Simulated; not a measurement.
Put ZnOsC6N6 in Fm-3m (No. 225): Zn on 4a; Os on 4b; C on 24e; N on 24e. The guess for ZnOsC6N6 was made by a generator: cyanide-bridged rock-salt net of two metals, 0 guest cations a cell.

All numbers below come from an electronic-structure code, DFT PBE, scalar-relativistic, plane waves, PAW. Cutoff 420 eV, Γ-centred mesh, Gaussian smearing, collinear spin.

Energies over the elements count from the elements' standard structures at the same level (N₂ as a molecule), with no fitted energy shifts.

Q: Predict the relaxed structure.

A:

Space group Fm-3m (No. 225). a = 10.772 Å, b = 10.772 Å, c = 10.772 Å, α = 90.00°, β = 90.00°, γ = 90.00°
```csv
atom,site,symmetry,x,y,z
Zn,4a,m-3m,0.0000,0.0000,0.0000
Os,4b,m-3m,0.5000,0.0000,0.0000
C,24e,4m.m,0.2063,0.0000,0.0000
N,24e,4m.m,0.3154,0.0000,0.0000
```

Zn is surrounded by 6 C at 2.22 Å; Os has 6 N at 1.99 Å; C has 1 N at 1.17 Å and 1 Zn at 2.22 Å; around N lie 1 C at 1.17 Å and 1 Os at 1.99 Å. Another local minimum with the same sites may exist.

Q: And its energy and gap?

A: The energy over the elements is +0.62 eV/atom, the gap on the 6×6×6 mesh of the 14-atom cell is 0 eV (a metal) and the net moment per atom is 0.14 μB. The moment by site is Os 0.8 μB. The separate elements lie lower, so it is unstable against them.

The last run used collinear spin and Gaussian smearing of 0.10 eV. These runs have no spin–orbit coupling, which can matter for Os. The reference form of C is held partly by dispersion forces, which this level lacks. The magnetic state reached may not be the lowest. A structure relaxed within its symmetry needn't be a true minimum. Site moments count only spheres around the atoms; the net moment includes the space between them.

Wall times with 14 atoms in the input, where recorded: PBE single point, 16 s; PBE cell relaxation (2 runs), 67 to 85 s each. They ran on one thread of Intel Xeon 6975P-C (Granite Rapids). Launch command: `dft run input.yaml --threads 1 --pin off --max-ram 2560MiB --backend cpu --events-out ev --progress --plain --runs-dir out`. This isn't a like-for-like benchmark. The hosts were shared with other jobs. The program was a development build.
